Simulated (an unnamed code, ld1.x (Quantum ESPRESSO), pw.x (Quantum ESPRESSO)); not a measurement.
# Equation-of-state test of one RRKJ potential (Ta)

```
Element                 : Ta (Z = 73)
Generator               : ld1.x (Quantum ESPRESSO) 7.5
Type                    : norm-conserving RRKJ (Kleinman–Bylander form)
Functional              : PBEsol
Relativity              : scalar-relativistic
Frozen core             : [Xe] 4f14
Valence charge          : 5
Reference configuration : 5d3 6s2 6p0
Partial waves           : 6p (bound, empty): rc 3.20 bohr; 5d (bound): rc 2.65 bohr; 6s (bound): rc 2.75 bohr
Local potential         : the s channel
Core correction         : none
rho0                    : 0.02
```

Crystal test: bcc Ta in pw.x 7.5, no spin, 14³ k-points, Fermi–Dirac smearing 0.01 Ry, cutoffs 35/140 Ry. The reference is all-electron LAPW (unnamed code) with the same functional, mesh and smearing; V0 and B0 come from Birch–Murnaghan fits to the pressures at five volumes. Errors are pseudo minus all-electron; Δ is the rms difference of the E(V) curves that follow from these fits, minima aligned, over ±6 % about the mean V0. Mesh and smearing are coarse, so the numbers serve the comparison and aren't converged zero-temperature values; the lattice is a test structure that the element need not adopt.

All-electron: a0 = 3.282 Å (V0 = 17.68 Å³/atom), B0 = 206.9 GPa.

Problem. How far does the potential miss the all-electron equation of state?

Solution. mean pressure error (GPa): +5.75; a0 (Å): 3.313; a0 error (%): +0.94; B0 error (%): -6.8; Δ (meV/atom): 21.9. The largest radius (3.20 bohr) exceeds half the bond length (2.68 bohr), so the spheres overlap, which is one possible source of error among others. This is a poor potential for the solid.

| V (Å³/atom) | P all-electron (GPa) | P pseudo (GPa) |
| --- | --- | --- |
| 16.673 | 13.61 | 19.69 |
| 17.112 | 7.22 | 13.15 |
| 17.551 | 1.56 | 7.32 |
| 17.990 | -3.46 | 2.13 |
| 18.429 | -7.90 | -2.49 |

Problem. At the middle volume, how do free energy and pressure move when the wave cutoff is lowered (ecutrho kept at four times it)?

Solution.

| cutoff (Ry) | shift of F (meV/atom) | shift of P (GPa) |
| --- | --- | --- |
| 16 | +620.9 | -26.46 |
| 21 | +36.8 | -3.07 |
| 28 | +1.8 | -0.01 |

The run at the middle volume (104 k-points, 7 iterations) took about 5.9 s on one core of a shared host (Neoverse-V1, 32 threads, 247 GiB, load 18).
